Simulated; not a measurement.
GeSe as a GeS-type puckered monolayer, relaxed with r2SCAN. The sheet's in-plane cell has a = 4.727 Å, b = 3.767 Å (γ = 90.0°), and its outermost atoms lie 2.60 Å apart along the normal. Around Ge lie 3 Se at 2.53–2.56 Å; around Se lie 3 Ge at 2.53–2.56 Å.

The axes x, y and z are those of this cell:
```xyz
4
Lattice="4.7270 0.0000 0.0000 0.0000 3.7667 0.0000 0.0000 0.0000 28.5898" Properties=species:S:1:pos:R:3 pbc="T T F"
Ge    0.5547    0.0000   10.8025
Se    2.2815    1.8833   10.6466
Ge    2.9182    1.8833    8.1975
Se   -0.0820    0.0000    8.3534
```
The sheet repeats along a and b alone.

Unstrained: With PBE the valence top lies at Γ–X (0.77 of the way from Γ) and the conduction bottom at Γ–Y (0.76 of the way from Γ), 1.498 eV higher; the smallest vertical gap, at Γ–X (0.77 of the way from Γ), is 1.663 eV. r2SCAN gives an indirect gap of 1.786 eV, from Γ–X (0.77 of the way from Γ) to Γ–Y (0.75 of the way from Γ); the least direct gap is 1.981 eV at Γ. The HSE06 gap is indirect, 2.084 eV (Γ–X (0.77 of the way from Γ) to Γ–Y (0.76 of the way from Γ)), below the direct gap of 2.305 eV at Γ–X (0.77 of the way from Γ). The r2SCAN+SOC gap is indirect, 1.757 eV (Γ–X (0.77 of the way from Γ) to Γ–Y (0.76 of the way from Γ)), below the direct gap of 1.959 eV at Γ. Meshes: PBE 6×8×1, r2SCAN 6×8×1, HSE06 4×6×1, r2SCAN+SOC 6×8×1. Strains are changes of length per length. After each strain the atoms were relaxed again with r2SCAN within the symmetry that the strain leaves, so tilts or polar shifts that break it weren't tested; points keep the names that they have in the unstrained zone. Simulation only: non-magnetic, and no claim that this is the phase found in nature.

(1) Apply uniaxial -2.0 % along x, other directions held. How far does the gap move, against the unstrained cell?

(2) Estimate what uniaxial -3.0 % along x, other directions held does to the gap.

(3) Apply uniaxial -1.0 % along x, other directions held. How far does the gap move, against the unstrained cell?

(4) Apply uniaxial +1.0 % along x, other directions held. How far does the gap move, against the unstrained cell?

(5) Apply uniaxial +3.0 % along x, other directions held. How far does the gap move, against the unstrained cell?

(6) Apply uniaxial +4.0 % along x, other directions held. How far does the gap move, against the unstrained cell?

(7) Estimate what uniaxial +2.0 % along x, other directions held does to the gap.

(8) Estimate what uniaxial -4.0 % along x, other directions held does to the gap.

(9) Order the strained cells by their r2SCAN+SOC gap, smallest first.
A. uniaxial +3.0 % along x, other directions held
B. uniaxial -2.0 % along x, other directions held
C. uniaxial +2.0 % along x, other directions held
D. uniaxial -1.0 % along x, other directions held
E. uniaxial +1.0 % along x, other directions held
F. uniaxial -3.0 % along x, other directions held
G. uniaxial -4.0 % along x, other directions held
H. uniaxial +4.0 % along x, other directions held

Answers

(1) PBE: the gap goes from 1.498 to 1.348 eV (-0.150 eV); the edges go from Γ–X (0.77) → Γ–Y (0.76) to Γ–X (0.78) → Γ–Y (0.77). HSE06: the gap goes from 2.084 to 1.906 eV (-0.178 eV); the edges go from Γ–X (0.77) → Γ–Y (0.76) to Γ–X (0.78) → Γ–Y (0.77). r2SCAN+SOC: the gap goes from 1.757 to 1.597 eV (-0.160 eV); the edges go from Γ–X (0.77) → Γ–Y (0.76) to Γ–X (0.78) → Γ–Y (0.77).

(2) PBE: the gap goes from 1.498 to 1.269 eV (-0.229 eV); the edges go from Γ–X (0.77) → Γ–Y (0.76) to Γ–X (0.78) → Γ–Y (0.78). HSE06: the gap goes from 2.084 to 1.813 eV (-0.271 eV); the edges go from Γ–X (0.77) → Γ–Y (0.76) to Γ–X (0.78) → Γ–Y (0.78). r2SCAN+SOC: the gap goes from 1.757 to 1.512 eV (-0.245 eV); the edges go from Γ–X (0.77) → Γ–Y (0.76) to Γ–X (0.78) → Γ–Y (0.78).

(3) PBE: the gap goes from 1.498 to 1.423 eV (-0.075 eV). HSE06: the gap goes from 2.084 to 1.995 eV (-0.089 eV). r2SCAN+SOC: the gap goes from 1.757 to 1.677 eV (-0.080 eV).

(4) PBE: the gap goes from 1.498 to 1.568 eV (+0.070 eV); the edges go from Γ–X (0.77) → Γ–Y (0.76) to Γ–X (0.76) → Γ–Y (0.74). HSE06: the gap goes from 2.084 to 2.165 eV (+0.081 eV); the edges go from Γ–X (0.77) → Γ–Y (0.76) to Γ–X (0.76) → Γ–Y (0.74). r2SCAN+SOC: the gap goes from 1.757 to 1.830 eV (+0.073 eV); the edges go from Γ–X (0.77) → Γ–Y (0.76) to Γ–X (0.76) → Γ–Y (0.74).

(5) PBE: the gap goes from 1.498 to 1.651 eV (+0.153 eV); the edges go from Γ–X (0.77) → Γ–Y (0.76) to Γ → Γ–Y (0.73). HSE06: the gap goes from 2.084 to 2.296 eV (+0.212 eV); the edges go from Γ–X (0.77) → Γ–Y (0.76) to Γ → Γ–Y (0.73). r2SCAN+SOC: the gap goes from 1.757 to 1.913 eV (+0.156 eV); the edges go from Γ–X (0.77) → Γ–Y (0.76) to Γ → Γ–Y (0.73).

(6) PBE: the gap goes from 1.498 to 1.670 eV (+0.172 eV); the edges go from Γ–X (0.77) → Γ–Y (0.76) to Γ → Γ–Y (0.72). HSE06: the gap goes from 2.084 to 2.316 eV (+0.232 eV); the edges go from Γ–X (0.77) → Γ–Y (0.76) to Γ → Γ–Y (0.72). r2SCAN+SOC: the gap goes from 1.757 to 1.930 eV (+0.173 eV); the edges go from Γ–X (0.77) → Γ–Y (0.76) to Γ → Γ–Y (0.72).

(7) PBE: the gap goes from 1.498 to 1.632 eV (+0.134 eV); the edges go from Γ–X (0.77) → Γ–Y (0.76) to Γ → Γ–Y (0.74). HSE06: the gap goes from 2.084 to 2.264 eV (+0.180 eV); the edges go from Γ–X (0.77) → Γ–Y (0.76) to Γ–X (0.80) → Γ–Y (0.74). r2SCAN+SOC: the gap goes from 1.757 to 1.897 eV (+0.140 eV); the edges go from Γ–X (0.77) → Γ–Y (0.76) to Γ → Γ–Y (0.74).

(8) PBE: the gap goes from 1.498 to 1.191 eV (-0.307 eV); the edges go from Γ–X (0.77) → Γ–Y (0.76) to Γ–X (0.78) → Γ–Y (0.78). HSE06: the gap goes from 2.084 to 1.720 eV (-0.364 eV); the edges go from Γ–X (0.77) → Γ–Y (0.76) to Γ–X (0.78) → Γ–Y (0.78). r2SCAN+SOC: the gap goes from 1.757 to 1.428 eV (-0.329 eV); the edges go from Γ–X (0.77) → Γ–Y (0.76) to Γ–X (0.78) → Γ–Y (0.78).

(9) G (1.43 eV), F (1.51 eV), B (1.60 eV), D (1.68 eV), E (1.83 eV), C (1.90 eV), A (1.91 eV), H (1.93 eV).

Only the levels marked +SOC include spin-orbit coupling.

Where an edge lies off the special points, it is a point of the mesh or the k point where a search put PBE's edge or least direct gap, reused for the other functionals, whose own edges may lie a little apart.

The meshes of the hybrids are coarse, so their gaps aren't converged to the digits shown.

Timing: 28 timed runs behind this (inputs of 4 atoms) took 8.2 to 68 s of wall time each (median 13 s), on 2 threads of AMD EPYC 7R13 (Zen 3), plus one NVIDIA H100 GPU for 18 of the runs. Of these: PBE single point (9 runs), 12 to 13 s each on 2 threads; r2SCAN single point, 31 s on 2 threads; HSE06 single point (9 runs), 42 to 68 s each on one NVIDIA H100 GPU, with 2 threads. Each time covers all that its run computed. The hosts were shared, and the program was a development build.
